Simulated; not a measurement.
Theory: DFT PBE, scalar-relativistic, plane waves, PAW. Settings: cutoff 420 eV, Γ-centred meshes spaced at most about 0.3 Å⁻¹, and about 0.25 Å⁻¹ or finer for metals (2π included), Gaussian smearing. No spin polarisation.

Temperature and zero-point effects are left out.

Task: Which of these relaxed structures of Ga2SnO2 is the lowest in energy?
A.

```
Ga Sn O
1.0
     3.18040    0.00000    0.00000
    -1.59020    2.75431    0.00000
     0.00000    0.00000    9.40157
Ga Sn O
2 1 2
Direct
  0.33333 0.66667 0.27463
  0.66667 0.33333 0.72537
  0.00000 0.00000 0.00000
  0.66667 0.33333 0.34653
  0.33333 0.66667 0.65347
```

B.

```
Ga Sn O
1.0
     3.08629    0.00000    0.00000
    -1.54315    2.67281    0.00000
     0.00000    0.00000    9.29987
Ga Sn O
2 1 2
Direct
  0.00000 0.00000 0.00460
  0.66667 0.33333 0.31243
  0.33333 0.66667 0.59169
  0.66667 0.33333 0.91753
  0.33333 0.66667 0.14375
```

C.

```
Ga Sn O
1.0
     3.17426    0.00000    0.00000
    -1.58713    2.74899    0.00000
     0.00000    0.00000   19.06037
Ga Sn O
4 2 4
Direct
  0.66667 0.33333 0.38555
  0.66667 0.33333 0.11445
  0.33333 0.66667 0.88555
  0.33333 0.66667 0.61445
  0.00000 0.00000 0.75000
  0.00000 0.00000 0.25000
  0.66667 0.33333 0.57848
  0.66667 0.33333 0.92152
  0.33333 0.66667 0.42152
  0.33333 0.66667 0.07848
```

Result: C. The next of these, A, lies 38 meV/atom higher. Forms: C P6_3/mmc; A P-3m1; B P3m1. Counting O atoms around Ga and Sn (those within 1.25 times the shortest such distance or 1.15 times the sum of covalent radii; a plus sign parts nearer from farther groups; the shortest distance is added where it is long for a bond; a slash parts the counts of unlike sites): C has Ga 3, Sn 6 from 3.7 Å; A has Ga 3, Sn 6 from 3.7 Å; B has Ga 3 from 2.4 Å/3+3, Sn 3+1 from 3.5 Å. All come from invented guesses.

For metals, differences of a few meV/atom aren't resolved. Weakly bound directions are ill-defined at this level, which has no dispersion term (P6_3/mmc, P-3m1, P3m1), and this can change margins and order among such cells. Cells relaxed within their symmetry can be saddle points. Some candidate types were left out of the draw beforehand, so a known form may be missing.
